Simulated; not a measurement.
# AgI (zincblende type): from bands to localised orbitals, part 3 of 3

Aim: build maximally localised Wannier functions for AgI (zincblende type) from several sets of trial orbitals, and check spreads and centres, and how well the models interpolate the bands. The runs, in order: PBE, anion s p, 4×4×4; PBE, anion s p, 6×6×6; PBE, anion p, 4×4×4; PBE, metal d and anion p, 4×4×4; PBE, metal d, 4×4×4; r2SCAN, anion s p, 4×4×4; HSE06, anion s p, 4×4×4; HSE06, metal d, 4×4×4 (level, trial orbitals, Wannier mesh).

Plane waves, PAW; no spin-orbit coupling unless a run is so named. Earlier steps stand in the parts before.

### 8 HSE06, anion s p, 4×4×4

input.yaml

```yaml
crystal:
  lattice:
    - [0.0, 3.2885749494, 3.2885749494]
    - [3.2885749494, 0.0, 3.2885749494]
    - [3.2885749494, 3.2885749494, 0.0]
  atoms:
    - { symbol: Ag, position: [0.0, 0.0, 0.0] }
    - { symbol: I, position: [0.25, 0.25, 0.25] }
kpoints:
  mp_grid: { grid: [4, 4, 4] }
  band_path:
    path:
      - [0.0, 0.0, 0.0]
      - [-0.5, -0.5, 0.0]
      - [-0.375, -0.375, 0.25]
      - [-0.375, 0.0, 0.375]
      - [0.0, 0.0, 0.5]
      - [-0.5, -0.25, 0.25]
    npoints: 1
hamiltonian:
  xc: hse06
scf:
  occupations: { method: fixed }
  n_extra_bands: 6
output:
  forces: false
  stress: false
  eigenvalues: true
  wannier:
    kmesh: [4, 4, 4]
    projections: [{ species: I, l: s, shell: 5 }, { species: I, l: p, shell: 5 }]
    minimise: true
    write_hr: true
    conv_tol: 1.0e-08
    max_iter: 3000
```

On the command line:

```sh
$ dft run input.yaml --threads 4 --pin off --max-ram 3686MiB --backend cpu --events-out ev --progress --plain --runs-dir out
```

What it wrote, shortened:

```text
Warning: RAYON_NUM_THREADS=4 ignored (pool sized by the plan → 4); use --threads N
scf.n_extra_bands = 6 over 18 filled bands (N_el = 36.0): the run solves 24 bands
[...]
Pseudopotentials: kind: paw
Pseudopotential: Ag, paw, valence charge 19, recommended cutoff 420 eV (normal), Ag.paw
Pseudopotential: I, paw, valence charge 17, recommended cutoff 420 eV (normal), I.paw
Functional definition: HSE06
[...]
Free energy (F): -15112.152826 eV
Frozen-core exchange: fock
[...]
E sigma→0 (E₀):  -15112.152826 eV
Fermi energy:    5.515488 eV
[...]
--- Band table (eV; the first three rows and the last of 8) ---
[... band rows left out ...]
[...]
Wannier search: line search 1 of at most 3000: gauge-dependent spread (as the search counts it) 2.2934034 Å², largest recent change 1.6e-2 Å² and fall left 2.6e-5 Å² against conv_tol 1.0e-8 Å², 0 stops escaped
```

Wall time 28 s (4 threads of Arm Neoverse V2, shared host); peak memory 1 GiB.

wannier.win names the bands that the functions span: 10, combinations of 11-18 (counted from 1; 18 are filled). Combinations are drawn from entangled bands, so such a model needn't follow any one band.

The head of wannier.spreads.toml:

```toml
omega_i_ang2 = 9.405715311377804
omega_d_ang2 = 0.010505252790022448
omega_od_ang2 = 0.5219265590505583
omega_total_ang2 = 9.938147123218386
least_projectability = 0.8454418533995238
b_vectors_match_mmn = true
n_iter = 19
converged = true
rejected_fitted_steps = 1
```

The functions (centres in Å, on-site energies from the top of the filled bands):

```
n      x      y      z  spread (Å²)  on-site (eV)  nearest atoms  distance (Å)
1  1.219  2.069  2.069        2.485        -4.679             I2          0.74
2  2.069  2.069  1.219        2.485        -4.679             I2          0.74
3  1.219  1.219  1.219        2.485        -4.679             I2          0.74
4  2.069  1.219  2.069        2.485        -4.679             I2          0.74
```

### 9 HSE06, metal d, 4×4×4

Changes to input.yaml since step 8:

```diff
@@ -30,3 +30,3 @@
     kmesh: [4, 4, 4]
-    projections: [{ species: I, l: s, shell: 5 }, { species: I, l: p, shell: 5 }]
+    projections: [{ species: Ag, l: d, shell: 4 }]
     minimise: true
```

On the command line:

```sh
$ dft run input.yaml --threads 4 --pin off --max-ram 3686MiB --backend cpu --events-out ev --progress --plain --runs-dir out
```

What it wrote, shortened:

```text
Warning: RAYON_NUM_THREADS=4 ignored (pool sized by the plan → 4); use --threads N
scf.n_extra_bands = 6 over 18 filled bands (N_el = 36.0): the run solves 24 bands
[...]
[... 4 set-up lines as earlier in the session ...]
[...]
Free energy (F): -15112.152826 eV
Frozen-core exchange: fock
[...]
E sigma→0 (E₀):  -15112.152826 eV
Fermi energy:    5.515488 eV
[...]
--- Band table (eV; the first three rows and the last of 8) ---
[... band rows left out ...]
[...]
Wannier search: line search 1 of at most 3000: gauge-dependent spread (as the search counts it) 0.2821538 Å², largest recent change 3.3e-3 Å² and fall left 1.4e-6 Å² against conv_tol 1.0e-8 Å², 0 stops escaped
```

Wall time 29 s (4 threads of Arm Neoverse V2, shared host); peak memory 1 GiB.

wannier.win names the bands that the functions span: combinations of 11-18 (counted from 1; 18 are filled). Combinations are drawn from entangled bands, so such a model needn't follow any one band.

The head of wannier.spreads.toml:

```toml
omega_i_ang2 = 6.669442264100464
omega_d_ang2 = 0.029945551781644222
omega_od_ang2 = 0.15614385908690773
omega_total_ang2 = 6.855531674969016
least_projectability = 0.8805947455692836
b_vectors_match_mmn = true
n_iter = 23
converged = true
rejected_fitted_steps = 0
```

The functions (centres in Å, on-site energies from the top of the filled bands):

```
n       x       y       z  spread (Å²)  on-site (eV)  nearest atoms  distance (Å)
1   0.000   0.000   0.000        0.977        -3.721            Ag1          0.00
2   0.135   0.069   0.069        1.634        -4.057            Ag1          0.17
3  -0.069   0.069  -0.135        1.634        -4.057            Ag1          0.17
4   0.000   0.000   0.000        0.977        -3.721            Ag1          0.00
5  -0.069  -0.135   0.069        1.634        -4.057            Ag1          0.17
```

### 10 Comparison

```
                            run  functions  total spread (Å²)  invariant part (Å²)  mean spread (Å²)  largest miss of a band (eV)   time
          PBE, anion s p, 4×4×4          4             11.730               10.946             2.933                         0.74  2.3 s
          PBE, anion s p, 6×6×6          4             14.353               13.689             3.588                         0.66  2.8 s
            PBE, anion p, 4×4×4          3             12.022               11.654             4.007                         0.66  2.3 s
PBE, metal d and anion p, 4×4×4          8             10.776               10.378             1.347                         0.12  2.5 s
            PBE, metal d, 4×4×4          5              7.658                7.460             1.532                         0.43  2.4 s
       r2SCAN, anion s p, 4×4×4          4             11.545               10.776             2.886                         0.74  4.4 s
        HSE06, anion s p, 4×4×4          4              9.938                9.406             2.485                  not checked   28 s
          HSE06, metal d, 4×4×4          5              6.856                6.669             1.371                  not checked   29 s
```

### 11 Results

The summary covers parts 1 to 3.

| quantity | value |
| --- | --- |
| total spread, PBE, anion s p, 4×4×4 | 11.73 Å² over 4 functions |
| total spread, PBE, anion s p, 6×6×6 | 14.35 Å² over 4 functions |
| total spread, PBE, anion p, 4×4×4 | 12.02 Å² over 3 functions |
| total spread, PBE, metal d and anion p, 4×4×4 | 10.78 Å² over 8 functions |
| total spread, PBE, metal d, 4×4×4 | 7.66 Å² over 5 functions |
| total spread, r2SCAN, anion s p, 4×4×4 | 11.55 Å² over 4 functions |
| total spread, HSE06, anion s p, 4×4×4 | 9.94 Å² over 4 functions |
| total spread, HSE06, metal d, 4×4×4 | 6.86 Å² over 5 functions |
| centres of the first set | 0.73 Å from the nearest atom |

With PBE, anion s p, 4×4×4 the 4 functions move off the atoms, with a mean spread of 2.93 Å²; 93 % of the total is gauge invariant. The total spread goes from 11.73 Å² on 4×4×4 to 14.35 Å² on 6×6×6: finite differences in k understate it on coarse meshes, while the largest miss of a band goes from 0.74 to 0.66 eV. On one set and mesh the functional gives 11.73 (PBE), 11.55 (r2SCAN), 9.94 (HSE06) Å².
